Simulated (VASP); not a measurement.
# HO: hyperfine tensors, by potentials

HO, molecule in box, 2 atoms in the cell.

| Potentials | Contact coupling of H (MHz) | Contact coupling of O (MHz) | Time (s) |
|---|---|---|---|
| O, H | -62.7 | -26.2 | 128 |
| O_GW, H_GW | -62.9 | -28.6 | 121 |
| O_h, H_h | -61.3 | -32.9 | 454 |

## Input of the first row

INCAR:
```
ALGO = Normal
EDIFF = 1E-7
ENCUT = 950
GGA = PE
ISMEAR = 0
ISPIN = 2
LASPH = T
LCHARG = F
LHYPERFINE = T
LORBIT = 11
LREAL = F
LWAVE = F
MAGMOM = 0.5 0.5
NELM = 120
NGYROMAG = -5.7742 42.5775
NUPDOWN = 1
PREC = Accurate
SIGMA = 0.01
```

KPOINTS:
```
k-points
0
Gamma
  1 1 1
```

POSCAR:
```
HO
1.0
    9.0000000000      0.0000000000      0.0000000000
    0.0000000000      8.0000000000      0.0000000000
    0.0000000000      0.0000000000      8.0000000000
O H
1 1
Direct
    0.5564079800      0.4937245145      0.5010114048
    0.4468650200      0.4987544855      0.4994945952
```

Commands:
```
cat potpaw_PBE.64/O/POTCAR potpaw_PBE.64/H/POTCAR > POTCAR
mpirun -np 4 vasp_gam > vasp.out
```

Changes of the last row against the first:
```
- cat potpaw_PBE.64/O/POTCAR potpaw_PBE.64/H/POTCAR > POTCAR
+ cat potpaw_PBE.64/O_h/POTCAR potpaw_PBE.64/H_h/POTCAR > POTCAR
```

VASP 6.6.1 took 128 s on 4 cores (Intel Xeon Platinum 8259CL @ 2.50GHz (Skylake/Cascade Lake)), a shared host.
